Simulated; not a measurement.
Computed with an electronic-structure code, DFT PBE, scalar-relativistic, plane waves, PAW. Settings of the last relaxation (10-atom cell): 420 eV, 12×12×12 k points, Gaussian smearing of 0.02 eV, no spin polarisation.

Formation energies are uncorrected and refer to the elements' standard structures at the same level (N₂ as a molecule).

Question: Find a candidate tetragonal semiconductor with formula Al3In2N5, with a gap near 1.4 eV, a formation energy near −0.70 eV/atom and about 13 Å³ per atom, in a cell of 10 atoms. Its symmetry should be I-4m2 (No. 119).

Answer: Al3In2N5, space group I-4m2 (No. 119). Al on a site of symmetry 2mm has 4 N at 1.93–1.94 Å; Al on a site of symmetry -4m2 is surrounded by 4 N at 1.93 Å; In has 4 N at 2.16 Å; N on a site of symmetry -4m2 has 4 Al at 1.94 Å; 2 more sites not described.

```
Al In N
1.0
    -1.64170    1.64170   11.68466
     1.64170   -1.64170   11.68466
     1.64170    1.64170  -11.68466
Al In N
3 2 5
Direct
  0.70594 0.70594 0.00000
  0.29406 0.29406 0.00000
  0.50000 0.50000 0.00000
  0.89694 0.89694 0.00000
  0.10306 0.10306 0.00000
  0.25000 0.75000 0.50000
  0.83715 0.33715 0.50000
  0.45680 0.95680 0.50000
  0.04320 0.54320 0.50000
  0.66285 0.16285 0.50000
```

The volume per atom is 12.60 Å³. The density is 5.02 g/cm³ and the energy over the elements is −0.696 eV/atom. The gap on the 12×12×12 mesh of the 10-atom cell is 1.35 eV.

The cell was found from a structure generator's guess, not taken from experiment. Other answers may fit too; this one was computed.

Kohn–Sham gaps at this level usually fall short of measured ones. Symmetry constrained the relaxation, so the result can be a saddle point.

Wall time of the runs with 10 atoms in the input, where recorded: PBE single point, 4 s; PBE cell relaxation (2 runs), 28 to 52 s each. They ran on 4 threads of Intel Xeon 6975P-C (Granite Rapids). Launch command: `dft run input.yaml --threads 4 --pin off --max-ram 8192MiB --backend cpu --events-out ev --progress --plain --runs-dir out`. This isn't a like-for-like benchmark. The hosts were shared, so the times are rough. The program was a development build.
